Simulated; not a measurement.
Rocksalt alloy of MgO and CdO (2 of 32 Mg sites exchanged), 64 atoms

PAW, plane waves. PBEsol relaxation of volume and atoms (shape held) at the single k point (¼, ¼, ¼) without its symmetry partners; single points on the relaxed atoms at the Γ point alone, onto which points of the small cell's zone fold. Arrangement: random. No spin–orbit coupling unless named.

Relaxed structure:

```
CELL_PARAMETERS angstrom
8.50849 0.00000 0.00000
0.00000 8.50849 0.00000
0.00000 0.00000 8.50849
ATOMIC_POSITIONS crystal
O 0.24818 0.00048 0.00047
O 0.24946 0.00067 0.49967
O 0.23680 0.49948 0.00056
O 0.24824 0.50001 0.49992
O 0.75238 0.00048 0.00039
O 0.75116 0.00072 0.49973
O 0.76382 0.49983 0.00092
O 0.75244 0.49993 0.49993
O 0.00012 0.24783 0.98664
O 0.00045 0.24990 0.51308
O 0.00035 0.75186 0.99831
O 0.00032 0.75092 0.50205
O 0.50011 0.23681 0.99765
O 0.50035 0.24848 0.50169
O 0.50045 0.76326 0.99972
O 0.50033 0.75222 0.50075
O 0.00017 0.98731 0.25050
O 0.00029 0.99835 0.74948
O 0.00050 0.51377 0.25258
O 0.00028 0.50209 0.74854
O 0.50028 0.99872 0.25192
O 0.50029 0.99966 0.74818
O 0.50051 0.50275 0.26360
O 0.50016 0.50067 0.73715
O 0.26382 0.25109 0.24965
O 0.25238 0.25056 0.75030
O 0.25244 0.75009 0.24976
O 0.25116 0.74991 0.75055
O 0.73680 0.25076 0.24931
O 0.74818 0.25064 0.75031
O 0.74823 0.75009 0.24984
O 0.74945 0.74985 0.75050
Mg 0.00027 0.99819 0.99781
Mg 0.00031 0.99827 0.50215
Mg 0.00031 0.50264 0.99776
Mg 0.00035 0.50258 0.50221
Mg 0.50028 0.00004 0.99992
Mg 0.50030 0.00012 0.50028
Mg 0.50033 0.50049 0.50036
Mg 0.25029 0.24803 0.99782
Mg 0.25223 0.25023 0.50218
Mg 0.24839 0.75235 0.00002
Mg 0.25032 0.75051 0.50033
Mg 0.75028 0.24800 0.99786
Mg 0.74839 0.25019 0.50218
Mg 0.75224 0.75235 0.00006
Mg 0.75033 0.75051 0.50033
Mg 0.25223 0.99822 0.25021
Mg 0.25030 0.00006 0.74989
Mg 0.25034 0.50254 0.25239
Mg 0.24839 0.50035 0.74806
Mg 0.74839 0.99823 0.25018
Mg 0.75029 0.00006 0.74989
Mg 0.75034 0.50257 0.25238
Mg 0.75222 0.50039 0.74805
Mg 0.00028 0.25009 0.74987
Mg 0.00034 0.75053 0.25031
Mg 0.00030 0.75044 0.74996
Mg 0.50031 0.24793 0.25248
Mg 0.50027 0.24799 0.74802
Mg 0.50035 0.75239 0.25242
Mg 0.50031 0.75230 0.74809
Cd 0.50032 0.49999 0.00042
Cd 0.00031 0.25057 0.24982
```

(1) What are the mean bond lengths by pair (pairs within 1.2 times the sum of covalent radii, less contacts 15 % beyond the pair's median; cation–cation pairs of compounds aside; long ionic contacts are cut short by that bound)?

(2) What gap lies between the top filled and the lowest empty level in the single points?

Answers

(1) Cd–O 2.240 ± 0.001 Å (standard deviation, 12 bonds); Mg–O 2.120 ± 0.033 Å (standard deviation, 180 bonds).

(2) HSE06 5.74 eV (13 s on NVIDIA GB300).
